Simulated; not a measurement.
# Calculated field gradients at the nuclei for Au under strain

The cell is an entry of the Crystallography Open Database (COD), relaxed with PBE at fixed cell and then changed (z compressed by 3 %, ions relaxed).

```
Au
1.0
     2.90000    0.00000    0.00000
    -1.45000    2.51147    0.00000
     0.00000    0.00000    4.73360
Au
2
Direct
  0.33333 0.66667 0.75000
  0.66667 0.33333 0.25000
```

Atoms are numbered from 1 in the order listed; like atoms form one site, named after its first atom.

Computed with an electronic-structure code: DFT, PBE, plane waves and PAW, scalar-relativistic, 420 eV cutoff, Γ-centred 18×18×10 k-points, Fermi–Dirac smearing 0.05 eV.

Conventions: |V_zz| ≥ |V_yy| ≥ |V_xx|, η = (V_xx − V_yy)/V_zz, C_Q = eQV_zz/h.

197Au: I = 3/2, Q = 547.0 mb. Nuclear quadrupole moments: year-2017 set (Pyykkö).

```json
{"site": "Au", "atoms (order as listed)": "1, 2", "first shell": "12 Au at 2.90 Å", "V_xx, V_yy, V_zz (10²¹ V/m²)": "-0.050, -0.050, 0.10", "η": "0.00", "C_Q (MHz)": "1.32"}
```

An axis of threefold or higher order runs through Au, so V_zz lies along it and η is zero.

The run finds no gap above 0.1 eV (a metal, or nearly one), so the gradients can move by 10 % or more with the k-mesh. Spin–orbit coupling is left out, which by the program's warning shifts gradients at and beside heavy atoms such as Au by some per cent, and by up to a factor of two. At this changed cell the PBE pressure is 7 GPa.

Time and hardware: the run behind this (2 atoms in its input) took 11 s of wall time on one thread of Arm Neoverse V1, with a peak memory of 0.48 GiB. Command: `dft run input.yaml --threads 1 --pin off --max-ram 3072MiB --backend cpu --events-out ev --progress --plain --runs-dir out`. The host was shared with other jobs. The program was a development build.
